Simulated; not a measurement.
## C, bcc: geometry optimisation

These are results of DFT, r2SCAN, plane waves (500 eV) with PAW, scalar-relativistic, not measurements. The PAW files were generated under PBE, with cores re-solved for the functional.

k-point mesh 18×18×18, Fermi-Dirac smearing 0.1 eV, no spin polarisation. Cell and atoms relax.

Starting structure:

```
CELL_PARAMETERS angstrom
-1.18262 1.18262 1.18262
1.18262 -1.18262 1.18262
1.18262 1.18262 -1.18262
ATOMIC_POSITIONS crystal
C 0.00000 0.00000 0.00000
```

The pressure at the start is 5.5 GPa. By how much does the volume change?

From 6.62 to 6.81 Å³ per atom, 2.9 %. The final cell has a = 2.388 Å.

How much energy does the relaxation gain?

3.2 meV per atom.

Time and hardware: the r2SCAN relaxation behind this needed 7.4 s on one thread of Intel Xeon Platinum 8259CL (Skylake/Cascade Lake). The host was shared with other jobs. The program was a development build.
